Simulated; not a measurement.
## Cs2PbCl6 single point

The input, for the program (plane waves, PAW):

```yaml
crystal:
  lattice:
    - [0.0, 5.048594, 5.048594]
    - [5.048594, 0.0, 5.048594]
    - [5.048594, 5.048594, 0.0]
  atoms:
    - { symbol: Cs, position: [0.25, 0.25, 0.25] }
    - { symbol: Cs, position: [0.75, 0.75, 0.75] }
    - { symbol: Cl, position: [0.76, 0.24, 0.24] }
    - { symbol: Cl, position: [0.24, 0.76, 0.24] }
    - { symbol: Cl, position: [0.24, 0.76, 0.76] }
    - { symbol: Cl, position: [0.76, 0.24, 0.76] }
    - { symbol: Cl, position: [0.24, 0.24, 0.76] }
    - { symbol: Cl, position: [0.76, 0.76, 0.24] }
    - { symbol: Pb, position: [0.0, 0.0, 0.0] }
  symmetry: { tolerance: 0.0003 }
kpoints:
  mp_grid: { grid: [5, 5, 5], shift: [0, 0, 0] }
  band_path:
    path:
      - [0.0, 0.0, 0.0]
      - [0.5, 0.0, 0.5]
      - [0.625, 0.25, 0.625]
      - [0.375, 0.375, 0.75]
      - [0.0, 0.0, 0.0]
      - [0.5, 0.5, 0.5]
      - [0.5, 0.25, 0.75]
      - [0.5, 0.0, 0.5]
    npoints: 8
magnetization:
  spin_polarized: false
scf:
  occupations: { method: fermi_dirac }
  lower_state_search: "off"
  max_iter: 200
hamiltonian:
  pseudopotentials: { kind: paw }
  xc: r2scan
basis:
  ecutwfc: 500
  fft_grid_basis: typed
output:
  forces: true
  stress: true
  eigenvalues: true
  bader: true
  populations: true
  elf: true
  write_potential: true
  volumetric_format: npy
  dos:
    e_range: [-12, 8]
    de: 0.05
    projected: { site_lists: { Cl: [Cl], Cs: [Cs], Pb: [Pb] } }
  write_density: true
checkpoint:
  read: saved_state
```

Run as

```sh
dft run input.yaml --threads 1 --pin off --max-ram 2560MiB --backend cpu --events-out ev --progress --plain --runs-dir out
```

The run starts from an earlier solution of this cell. 

Parts of the output:

```
Free energy (F): -29807.6637 eV
Harris-Foulkes:  -29807.6637 eV  (|F-HF|=1.87e-8)
Internal energy: -29807.6637 eV  (E = F + TS)
E sigma→0 (E₀):  -29807.6637 eV
Entropy (-TS):    0.0000 eV (-0.000 meV/atom)
Fermi energy:    4.2528 eV
--- Per-component energies (eV) ---
  E_band       = -314.3982
  E_kinetic    = 1552.9055
  E_local      = -3689.0956  (includes V_loc(G=0)·N_el)
  E_nonlocal   = 586.2083
  E_hartree    = 1387.5296
  E_xc         = -1158.7756
  E_vxc        = -1229.1917  (∫ρ·V_xc dr)
  E_paw        = -24633.0640  (= ΣΔE_a)
  E_vpaw       = -375.6522  (= ΣTr[D̂ρ^β])
  E_aug_tail   = 0.0002  (compensation charges beyond the density's cutoff)
  E_vtau       = 65.3688  (kinetic-family band-sum trace: ∫τ·v_τ [+ j·A + Jᵃ·Aᵃ] dr)
  E_ewald      = -3853.6191
  E_core_change = 0.2468  (= ΣΔE_core)
  E_smearing   =  0.0000  (= −TS)
--- Forces (eV/Å), atoms counted from 1 ---
  atom   1  Cs     0.0000     0.0000     0.0000
  atom   2  Cs     0.0000     0.0000     0.0000
  atom   3  Cl     1.4157     0.0000     0.0000
  atom   4  Cl     0.0000     1.4157     0.0000
  atom   5  Cl    -1.4157     0.0000     0.0000
  atom   6  Cl     0.0000    -1.4157     0.0000
  atom   7  Cl     0.0000     0.0000     1.4157
  atom   8  Cl     0.0000     0.0000    -1.4157
  atom   9  Pb     0.0000     0.0000     0.0000
--- Stress (GPa, compression-positive) ---
        6.1008       0.0000       0.0000
        0.0000       6.1008       0.0000
        0.0000       0.0000       6.1008
  P = ⅓ Tr σ = 6.1008 GPa (61.008 kbar)
--- Löwdin populations: 9 sites ---
  site symbol       q [e]
     0     Cs      8.2100
     1     Cs      8.2100
     2     Cl      7.4026
     3     Cl      7.4026
     4     Cl      7.4026
     5     Cl      7.4026
     6     Cl      7.4026
     7     Cl      7.4026
     8     Pb     12.8021
  spilling = 0.0049 (of n_electrons = 74.0000)
--- Bader charges: 9 sites ---
  site symbol  charge [e]  shift [e]
     0     Cs      0.8713     0.0000
     1     Cs      0.8713     0.0000
     2     Cl     -0.5979     0.0001
     3     Cl     -0.5979     0.0001
     4     Cl     -0.5979     0.0001
     5     Cl     -0.5979     0.0001
     6     Cl     -0.5979     0.0001
     7     Cl     -0.5979     0.0001
     8     Pb      1.8450     0.0005
```

Total energies depend on the potentials used, so only differences within one code and one set of settings carry meaning.

Origin: a known structure type with other elements, at an estimated volume, so it need not be a known compound.

Run time: the run behind this (9 atoms in its input) took 1.9 min on one thread (processor not recorded). The program was a development build.
